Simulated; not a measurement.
## Two states of NiF2

```xyz
6
Lattice="4.7846 0.0000 0.0000 0.0000 4.7846 0.0000 0.0000 0.0000 3.1452" Properties=species:S:1:pos:R:3 pbc="T T T"
Ni    0.0000    0.0000    0.0000
Ni    2.3923    2.3923    1.5726
F     1.4545    1.4545    0.0000
F     3.3301    3.3301    0.0000
F     3.8468    0.9378    1.5726
F     0.9378    3.8468    1.5726
```

Single point with PBE. Cutoff 420 eV, PAW datasets, 5×5×7 Γ-centred k mesh, fermi-dirac filling (width 0.1 eV).

State A: Ni1 up, Ni2 up (collinear spin). State B: Ni1 up, Ni2 down (collinear spin).

Which state is lower, and how do they differ?

State B is lower by 18.0 meV an atom at zero smearing.

| state | free energy (meV/atom) | largest moment in a small sphere (μB) | net moment (μB/cell) | gap on mesh (eV) | pressure (GPa) | largest force (eV/Å) |
| --- | --- | --- | --- | --- | --- | --- |
| A | 17.8 | 1.69 | 4.00 | 0.78 | -3.8 | 0.08 |
| B | 0.0 | 1.62 | 0.00 | 1.35 | -4.3 | 0.04 |

Origin: a known structure type with other elements, at an estimated volume, so it need not be a known compound. Caveats: gaps of Fe, Co and Ni magnets come out low on these datasets; an odd or shifted mesh can miss the band edges, so this level's true gap may be smaller.

Cost: of two timed runs behind this (inputs of 6 atoms), the shorter needed 42 s of wall time and the longer 50 s, on one thread (processor not recorded). The program was a development build.
